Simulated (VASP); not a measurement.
# Settings for Ta: self-consistent run

Ta, I4/mmm (no. 139), 1 atom in the cell. RSCAN; PAW potentials Ta_pv (PBE set). VASP 6.6.1.

Wanted: energy within 2 meV/atom.

What the run is for: energy.

Caution: the series after EDIFF ran at its loose choice, so their scatter is partly unfinished convergence.

POSCAR:
```
Ta
1.0
   -1.6512800000      1.6512800000      1.6347672000
    1.6512800000     -1.6512800000      1.6347672000
    1.6512800000      1.6512800000     -1.6347672000
Ta
1
Direct
    0.0000000000      0.0000000000      0.0000000000
```

The series start from Plane-wave cutoff (eV): 290; Smearing width (eV): 0.07; k-point mesh: 16 × 16 × 16; Electronic threshold (eV): 1e-6; Bands in all (NBANDS): 15; Density mixing: defaults. Each series keeps the choices made before it, and each single choice may use up half of a tolerance.

## Plane-wave cutoff (eV)

| Plane-wave cutoff (eV) | Energy less reference (meV/atom) | SCF iterations | Time (s) |
|---|---|---|---|
| 180 | 9.4 | 15 | 58 |
| 220 | 2.2 | 15 | 84 |
| 260 | 3.0 | 15 | 122 |
| 290 | 4.2 | 17 | 142 |
| 340 | 2.0 | 16 | 198 |
| 390 | 0.3 | 16 | 204 |
| 470 | 0.2 | 16 | 260 |
| 590 (reference) | 0.0 | 15 | 392 |

Chosen: 390, the loosest value from which every tighter one stays within half of the tolerance.

## Smearing width (eV)

| Smearing width (eV) | Energy less reference (meV/atom) | SCF iterations | Time (s) |
|---|---|---|---|
| 0.3 | -2.0 | 16 | 209 |
| 0.2 | -0.9 | 16 | 203 |
| 0.15 | -0.3 | 16 | 199 |
| 0.1 | 0.0 | 16 | 200 |
| 0.07 | 0.1 | 16 | 204 |
| 0.04 (reference) | 0.0 | 16 | 209 |

Chosen: 0.2.

These runs use the 16 × 16 × 16 mesh, and narrower widths need denser meshes.

## k-point mesh

| k-point mesh | Energy less reference (meV/atom) | SCF iterations | Time (s) |
|---|---|---|---|
| 5 × 5 × 5 | 73.9 | 18 | 20 |
| 7 × 7 × 7 | -29.4 | 16 | 29 |
| 8 × 8 × 8 | -17.9 | 16 | 44 |
| 10 × 10 × 10 | -2.7 | 16 | 70 |
| 13 × 13 × 13 | -1.2 | 16 | 119 |
| 16 × 16 × 16 | 2.4 | 16 | 203 |
| 19 × 19 × 19 | -0.1 | 16 | 311 |
| 22 × 22 × 22 (reference) | 0.0 | 16 | 486 |

Chosen: 19 × 19 × 19.

## Electronic threshold (eV)

| Electronic threshold (eV) | Energy less reference (meV/atom) | SCF iterations | Time (s) |
|---|---|---|---|
| 0.001 | 0.0 | 12 | 246 |
| 0.0001 | 0.0 | 13 | 260 |
| 1e-5 | 0.0 | 13 | 264 |
| 1e-6 | 0.0 | 16 | 311 |
| 1e-7 (reference) | 0.0 | 20 | 380 |

Chosen: 0.001.

## Bands in all (NBANDS)

| Bands in all (NBANDS) | Energy less reference (meV/atom) | SCF iterations | Time (s) |
|---|---|---|---|
| 7 | 0.0 | 12 | 118 |
| 8 | 0.0 | 12 | 133 |
| 10 | 0.0 | 12 | 164 |
| 12 | 0.0 | 12 | 189 |
| 15 | 0.0 | 12 | 246 |
| 24 (reference) | 0.0 | 12 | 388 |

Chosen: 7.

## Density mixing

| Density mixing | Energy less reference (meV/atom) | SCF iterations | Time (s) |
|---|---|---|---|
| defaults | 0.0 | 12 | 118 |
| AMIX=0.1 | 0.9 | 13 | 131 |
| AMIX=0.4 IMIX=1 | 1.6 | 9 | 93 |
| MIXPRE=0 | 0.0 | 12 | 117 |
| AMIX=0.8 | 0.4 | 19 | 176 |
| BMIX=0.5 | 0.2 | 12 | 120 |
| INIMIX=0 | 0.1 | 13 | 125 |

Chosen: defaults; no other choice that stays within half of the tolerance saves 30 % of the time.

All of these runs have EDIFF = 0.001, as chosen above, so part of the differences may be unfinished self-consistency or another electronic state.

## All choices together

| Input | Energy less reference (meV/atom) | Time (s) |
|---|---|---|
| the program's defaults (naive) | 85.1 | 2.5 |
| chosen settings | -0.1 | 118 |
| reference settings throughout | 0.0 | 2003 |

The tolerance is met.

## The input

INCAR:
```
SYSTEM = Ta
METAGGA  = RSCAN          ! meta-GGA
ISMEAR   = 0              ! smearing method
SIGMA    = 0.2            ! smearing width, eV
LWAVE    = .False.        ! write WAVECAR
LCHARG   = .False.        ! write CHGCAR
ISIF     = 2              ! what is computed and relaxed
PREC     = Accurate       ! precision mode
LASPH    = .True.         ! aspherical terms in the spheres
LREAL    = .False.        ! projectors in reciprocal space
ALGO     = Normal         ! electronic algorithm
EDIFF    = 0.001          ! SCF threshold, eV
NELM     = 120            ! most SCF steps
GGA_COMPAT= .False.      
ENCUT    = 390            ! plane-wave cutoff, eV
LMIXTAU  = .True.       
NBANDS   = 7              ! bands
```

KPOINTS:
```
Automatic mesh
0
Gamma
  19 19 19
  0 0 0
```

Commands:
```
cat potpaw_PBE.64/Ta_pv/POTCAR > POTCAR
mpirun -np 1 vasp_std > vasp.out
```

The chosen input took VASP 6.6.1 118 s on 1 core (AMD EPYC 7R13 (Zen 3)), a shared host.

## An input that fails: tetrahedra on too few k points

VASP's message: IBZKPT: tetrahedron method fails for NKPT<4. NKPT = 1.

k mesh: 16 × 16 × 16 becomes 1 × 1 × 1.

Changes against the starting input:
```
- ISMEAR = 0
- NELM = 120
+ ISMEAR = -5
+ NELM = 83
```
